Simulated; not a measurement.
## Cost of a DFT run on K₂Sb₄S₇

```yaml
crystal:
  lattice:
    - [5.065, -3.975, 0.0]
    - [5.065, 3.975, 0.0]
    - [-1.5672064538, 0.0, 17.5602039832]
  atoms:
    - { symbol: K, position: [0.5453939575, 0.7827242944, 0.2050830558] }
    - { symbol: K, position: [0.2172757056, 0.4546060425, 0.2949169442] }
    - { symbol: K, position: [0.4546060425, 0.2172757056, 0.7949169442] }
    - { symbol: K, position: [0.7827242944, 0.5453939575, 0.7050830558] }
    - { symbol: Sb, position: [0.8806724175, 0.1322148161, 0.1181216837] }
    - { symbol: Sb, position: [0.8677851839, 0.1193275825, 0.3818783163] }
    - { symbol: Sb, position: [0.1193275825, 0.8677851839, 0.8818783163] }
    - { symbol: Sb, position: [0.1322148161, 0.8806724175, 0.6181216837] }
    - { symbol: Sb, position: [0.6419897434, 0.7005187994, 0.4687155428] }
    - { symbol: Sb, position: [0.2994812006, 0.3580102566, 0.0312844572] }
    - { symbol: Sb, position: [0.3580102566, 0.2994812006, 0.5312844572] }
    - { symbol: Sb, position: [0.7005187994, 0.6419897434, 0.9687155428] }
    - { symbol: S, position: [0.5070516329, 0.2606842209, 0.156150638] }
    - { symbol: S, position: [0.7393157791, 0.4929483671, 0.343849362] }
    - { symbol: S, position: [0.4929483671, 0.7393157791, 0.843849362] }
    - { symbol: S, position: [0.2606842209, 0.5070516329, 0.656150638] }
    - { symbol: S, position: [0.0086745575, 0.9913254425, 0.25] }
    - { symbol: S, position: [0.9913254425, 0.0086745575, 0.75] }
    - { symbol: S, position: [0.3187114167, 0.7343215252, 0.0389080328] }
    - { symbol: S, position: [0.2656784748, 0.6812885833, 0.4610919672] }
    - { symbol: S, position: [0.6812885833, 0.2656784748, 0.9610919672] }
    - { symbol: S, position: [0.7343215252, 0.3187114167, 0.5389080328] }
    - { symbol: S, position: [0.9721171008, 0.4826311062, 0.1276680175] }
    - { symbol: S, position: [0.5173688938, 0.0278828992, 0.3723319825] }
    - { symbol: S, position: [0.0278828992, 0.5173688938, 0.8723319825] }
    - { symbol: S, position: [0.4826311062, 0.9721171008, 0.6276680175] }
kpoints:
  mp_grid: { grid: [3, 3, 1] }
scf:
  occupations: { method: fixed }
hamiltonian:
  xc: pbe
  pseudopotentials: { kind: paw }
output:
  forces: true
  efg:
    quadrupole_moments_barn: { K: 0.0603, Sb: -0.543, S: -0.0694 }
    contact_densities: true
  core_levels: { shells: { S: "2p", Sb: "3d" }, counted_from: valence_top }
```

```sh
dft run input.yaml --threads 4 --pin off --max-ram 8192MiB --backend cpu --events-out ev --progress --plain --runs-dir out
```

It runs on 4 threads of Arm Neoverse V2 (aarch64; 8 cores open to the job, memory cap 8.0 GiB, no GPU), a shared host with a load of 0.6 a core.

Q: Estimate the wall time and the peak memory.

A: About 5 min of wall time (19 min of CPU time) and 2.6 GiB. The run holds 240 valence electrons in 146 bands, about 13843 plane waves a k-point and 4 irreducible k-points, and took 7 SCF iterations for the ground state, and 6 further spin-resolved or lower-symmetry cells with a core hole. Times on a shared host vary by tens of per cent.
